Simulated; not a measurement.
A relaxed cell of Lu3HfBe4 is given with its symmetry left out. The cell was found from a structure generator's guess, not taken from experiment.

The calculation used DFT PBE, scalar-relativistic, plane waves, PAW. Cutoff 420 eV, Γ-centred mesh, Gaussian smearing, no spin polarisation.

```cif
data_structure
_symmetry_space_group_name_H-M 'P 1'
_symmetry_Int_Tables_number 1
_cell_length_a 5.6466
_cell_length_b 5.6466
_cell_length_c 5.6466
_cell_angle_alpha 109.471
_cell_angle_beta 109.471
_cell_angle_gamma 109.471
_cell_volume 138.59
loop_
_atom_site_label
_atom_site_type_symbol
_atom_site_fract_x
_atom_site_fract_y
_atom_site_fract_z
_atom_site_occupancy
Lu1 Lu 0.00000 0.50000 0.50000 1
Lu2 Lu 0.50000 0.00000 0.50000 1
Lu3 Lu 0.50000 0.50000 0.00000 1
Hf1 Hf 0.00000 0.00000 0.00000 1
Be1 Be 0.50000 0.50000 0.50000 1
Be2 Be 0.00000 0.00000 0.50000 1
Be3 Be 0.00000 0.50000 0.00000 1
Be4 Be 0.50000 0.00000 0.00000 1
```

Formation energies are uncorrected and refer to the elements' standard structures at the same level.

(1) Find its symmetry and describe it.

(2) What is its formation energy per atom?

(3) Is it a metal?

## Answers

(1) Im-3m (No. 229). Conventional cell: a = 6.520 Å. Lu has 8 Be at 2.82 Å, 2 Hf at 3.26 Å and 4 Lu at 3.26 Å; around Hf lie 8 Be at 2.82 Å and 6 Lu at 3.26 Å; Be is surrounded by 2 Hf at 2.82 Å, 6 Lu at 2.82 Å and 6 Be at 3.26 Å.

(2) +0.06 eV/atom. A positive value: parting into the elements would lower its energy.

(3) Yes, bands cross the Fermi level on the 8×8×8 mesh.

The last run used an 8×8×8 mesh for its 8-atom cell and Gaussian smearing of 0.10 eV. Spin–orbit coupling, which can matter for Hf, is left out. Symmetry constrained the relaxation, so the result can be a saddle point.

Of two of the runs behind this (PBE cell relaxation; inputs of 8 atoms), the shorter needed 68 s of wall time and the longer 3.3 min, on one thread of Intel Xeon at 2.5 GHz (Skylake/Cascade Lake). Launch command: `dft run input.yaml --threads 1 --pin off --max-ram 2560MiB --backend cpu --events-out ev --progress --plain --runs-dir out`. The hosts were shared with other jobs. The program was a development build.
